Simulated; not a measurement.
Level of theory: DFT PBE, scalar-relativistic, plane waves, PAW. All cells share a 420 eV cutoff and Γ-centred k meshes spaced about 0.3 Å⁻¹ or finer (0.25 for metals, 2π included). Collinear spin where magnetic atoms keep a moment.

These relaxed cells of Mn3AlN4 both derive from the rock-salt structure, more or less distorted, and differ in how Mn and Al are arranged on its sites.

Cell 1. (ferromagnetic moments up to 2.6 μB)

```xyz
8
Lattice="2.8973 0.0000 0.0000 0.0000 2.8973 0.0000 0.0000 0.0000 8.2210" Properties=species:S:1:pos:R:3 pbc="T T T"
Mn    1.4487    1.4487    6.0990
Mn    0.0000    0.0000    4.1105
Mn    1.4487    1.4487    2.1219
Al    0.0000    0.0000    0.0000
N     0.0000    0.0000    2.0295
N     1.4487    1.4487    0.0000
N     0.0000    0.0000    6.1915
N     1.4487    1.4487    4.1105
```

Cell 2. (ferromagnetic moments up to 2.6 μB)

```xyz
8
Lattice="-2.0572 2.0572 4.1038 2.0572 -2.0572 4.1038 2.0572 2.0572 -4.1038" Properties=species:S:1:pos:R:3 pbc="T T T"
Mn    0.0000    2.0572    2.0519
Mn    2.0572    0.0000    2.0519
Mn    0.0000    0.0000    4.1038
Al    0.0000    0.0000    0.0000
N     2.0572    0.0000    0.0000
N     0.0000    2.0572    0.0000
N     0.0000    0.0000    6.2114
N     0.0000    0.0000    1.9963
```

Task: Which ordering is lower in energy, and by how much?

Result: Cell 1 (P4/mmm) is lower; cell 2 (I4/mmm) lies 12 meV/atom higher. Cell 1, 8.6 Å³/atom, no gap on its mesh: Mn on a site of symmetry 4mm is surrounded by 6 N at 1.99–2.12 Å; Mn on a site of symmetry 4/mmm has 6 N at 2.05–2.08 Å; Al is surrounded by 6 N at 2.03–2.05 Å; around N on a site of symmetry 4mm lie 1 Al at 2.03 Å and 5 Mn at 2.05–2.08 Å; 2 more sites not described. Cell 2, 8.7 Å³/atom, no gap on its mesh: Mn on a site of symmetry -4m2 has 6 N at 2.05–2.06 Å; Mn on a site of symmetry 4/mmm has 6 N at 2.06–2.11 Å; around Al lie 6 N at 2.00–2.06 Å; around N on a site of symmetry mmm lie 4 Mn at 2.05–2.06 Å and 2 Al at 2.06 Å; 1 more site not described. Another cell of the search lies lower still, by 19 meV/atom.

For metals, differences of a few meV/atom aren't resolved. Another magnetic order may lie lower. Cells relaxed within their symmetry can be saddle points. Other orderings may lie lower.

Cost: 3 of the runs behind this (PBE cell relaxation; inputs of 8 atoms) took 4 to 8.9 min of wall time each, on one thread of Arm Neoverse V2. Launch command: `dft run input.yaml --threads 1 --pin off --max-ram 2560MiB --backend cpu --events-out ev --progress --plain --runs-dir out`. The hosts were shared, so the times are rough. The program was a development build.
